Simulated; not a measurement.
input.yaml

```yaml
crystal:
  lattice:
    - [3.3280716152, 0.0, 0.0]
    - [-1.6640358076, 2.8821945644, 0.0]
    - [0.0, 0.0, 5.2121495536]
  atoms:
    - { symbol: Sc, position: [0.3333333333, 0.6666666667, 0.25] }
    - { symbol: Sc, position: [0.6666666667, 0.3333333333, 0.75] }
hamiltonian:
  xc: r2scan
  pseudopotentials:
    kind: paw
    paw:
      Sc: "pseudopotentials/Sc.paw"
basis:
  ecutwfc: 500
  fft_grid_basis: typed
kpoints:
  mp_grid: { grid: [11, 11, 6], shift: [0, 0, 0] }
magnetization:
  spin_polarized: false
scf:
  occupations: { method: gaussian, width: 0.6 }
  lower_state_search: "off"
output:
  stress: true
  write_density: true
  write_potential: true
  elf: true
  volumetric_format: npy
```

and its output:

```
band count auto-derived: 16 (N_el = 22.0; filled up to band 11; 15 by the electrons, moments and atoms)
Engine: dft, aarch64-unknown-linux-gnu
Pseudopotentials: kind: paw
Pseudopotential: Sc, paw, valence charge 11, recommended cutoff 500 eV (meta_gga) 
Functional definition: r2SCAN
  parameter k0 = 0.174
  parameter k1 = 0.065
  parameter a1 = 4.9479
  exchange = r2scan_x(k0 = k0, k1 = k1, a1 = a1)
  correlation = r2scan_c
Crystal: 2 atoms, lattice volume = 49.996 Å³
Basis set: ecut = 500 eV, 1243 PW (Γ), exchange–correlation on 100×100×160 points (64 copies of the dense FFT grid, shifted against one another)
Bands: 16, of which v1, the nominal top of the filled ones, is band 11 counted from 1 (10 counted from 0)
Symmetry: 24 space group operations
Space group: P63/mmc (ITA 194), of the structure as read, at distance tolerance 3.7e-5 Å
k-points: 64 of 726
Non-local potential: Sc, projectors of the file, l = 0: 3, l = 1: 2, l = 2: 3, l = 3: 1
PAW form: soft (Blöchl's): semilocal exchange-correlation on the pseudo side does not see the compensation charge
PAW frozen core: Sc, regenerated for the run's functional (the file was generated under x = pbe(κ = 0.804, μ = 0.2195149727645171), c = pbe(β = 0.06672455060314922))
PAW one-centre angular grid: Sc, 590 points (default); XC on 160 Gauss nodes
Initial density: superposition of atomic densities (neutral atoms: chi_scale 0, normalization atom), corrected by the library's trained network
Initial wavefunctions: pseudopotential atomic-orbital guess
Functional: x = r2scan, c = r2scan; τ floored in thin density (d = 2e-4 eV/Å³)
SCF iter   1: F=-4281.423808 eV  HF=-4281.419033 eV  |F-HF|=4.77e-3  |Δ(HF+E_count)|=         —  Δρ=1.02e-2  dr2=5.10e-2  dr2_τ=5.07e-3  ethr=1.77e-3  ⟨swp⟩=3.1  Hψ=3864  notcnv=0
SCF iter   2: F=-4281.444487 eV  HF=-4281.450143 eV  |F-HF|=5.66e-3  |Δ(HF+E_count)|=   3.11e-2  Δρ=4.53e-3  dr2=1.14e-2  dr2_τ=3.49e-4  ethr=2.32e-4  ⟨swp⟩=2.8  Hψ=2430  notcnv=0
SCF iter   3: F=-4281.448326 eV  HF=-4281.448181 eV  |F-HF|=1.45e-4  |Δ(HF+E_count)|=   1.96e-3  Δρ=6.83e-4  dr2=1.25e-4  dr2_τ=4.11e-5  ethr=5.20e-5  ⟨swp⟩=2.8  Hψ=2215  notcnv=0
SCF iter   4: F=-4281.448353 eV  HF=-4281.448343 eV  |F-HF|=1.00e-5  |Δ(HF+E_count)|=   1.62e-4  Δρ=1.75e-4  dr2=8.02e-6  dr2_τ=7.19e-7  ethr=5.66e-7  ⟨swp⟩=2.2  Hψ=2012  notcnv=0
SCF iter   5: F=-4281.448352 eV  HF=-4281.448352 eV  |F-HF|=1.69e-7  |Δ(HF+E_count)|=   9.28e-6  Δρ=2.28e-5  dr2=1.11e-7  dr2_τ=1.58e-8  ethr=3.64e-8  ⟨swp⟩=3.0  Hψ=1773  notcnv=0
SCF iter   6: F=-4281.448352 eV  HF=-4281.448352 eV  |F-HF|=2.60e-9  |Δ(HF+E_count)|=   1.87e-7  Δρ=2.75e-6  dr2=3.55e-9  dr2_τ=2.53e-10  ethr=4.55e-10  ⟨swp⟩=7.0  Hψ=5235  notcnv=0
SCF 1 converged in 6 iterations: F = -4281.448352 eV  dr2 = 3.55e-9
SCF converged after 6 iterations
Free energy (F): -4281.448352 eV
Harris-Foulkes:  -4281.448352 eV  (|F-HF|=2.60e-9)
Internal energy: -4280.902562 eV  (E = F + TS)
E sigma→0 (E₀):  -4281.175457 eV
Entropy (-TS):   -0.545791 eV (-272.895 meV/atom)
Fermi energy:    9.161410 eV
--- Per-component energies (eV) ---
  E_band       = -363.178728
  E_kinetic    = 520.002908
  E_local      = -1691.512373  (includes V_loc(G=0)·N_el)
  E_nonlocal   = 163.797547
  E_hartree    = 575.335781
  E_xc         = -199.565206
  E_vxc        = -282.073787  (∫ρ·V_xc dr)
  E_paw        = -1927.874388  (= ΣΔE_a)
  E_vpaw       = -242.689710  (= ΣTr[D̂ρ^β])
  E_aug_tail   = 0.000010  (compensation charges beyond the density's cutoff)
  E_vtau       = 18.622258  (kinetic-family band-sum trace: ∫τ·v_τ [+ j·A + Jᵃ·Aᵃ] dr)
  E_ewald      = -1720.609856
  E_core_change = -0.476984  (= ΣΔE_core)
  E_smearing   = -0.545791  (= −TS)
  E_closure    = 0.000000  (closes the sum)
  Σ components = -4281.448352   (vs F -4281.448352, Δ=0.00e0)
--- Stress (GPa, compression-positive) ---
        0.309723       0.000000       0.000000
        0.000000       0.309723       0.000000
        0.000000       0.000000       1.053769
  P = ⅓ Tr σ = 0.5577 GPa (5.577 kbar)
--- Band table (eV; the first three rows and the last of 64) ---
  k-point 0: bands = ["-42.4409", "-42.3731", "-20.2828", "-19.9257", "-19.9257", "-19.8629", "-19.8629", "-19.8585", "3.6613", "7.4533", "9.5060", "10.9312", "10.9312", "11.1614", "11.3975", "11.3975"]
  k-point 1: bands = ["-42.4364", "-42.3776", "-20.2553", "-19.9215", "-19.9215", "-19.8879", "-19.8671", "-19.8671", "3.8538", "7.1096", "9.5478", "10.8510", "10.8510", "11.0276", "11.2837", "11.2837"]
  k-point 2: bands = ["-42.4240", "-42.3901", "-20.1795", "-19.9674", "-19.9100", "-19.9100", "-19.8787", "-19.8787", "4.4095", "6.2499", "9.7820", "10.6685", "10.7859", "10.7859", "11.0499", "11.0499"]
  k-point 63: bands = ["-42.3712", "-42.3712", "-20.1875", "-20.1875", "-20.0639", "-20.0639", "-19.9226", "-19.9226", "8.4994", "8.4994", "9.2212", "9.2212", "9.4007", "9.4007", "11.7387", "11.7387"]
```

Command:

```sh
dft run input.yaml --threads 2 --pin off --max-ram 5120MiB --backend cpu --events-out ev --progress --plain --runs-dir out
```

On 2 threads of Arm Neoverse V2 (shared host) this took about 3.7 s of wall time and 7.2 s of CPU time, with 0.45 GiB at the peak.
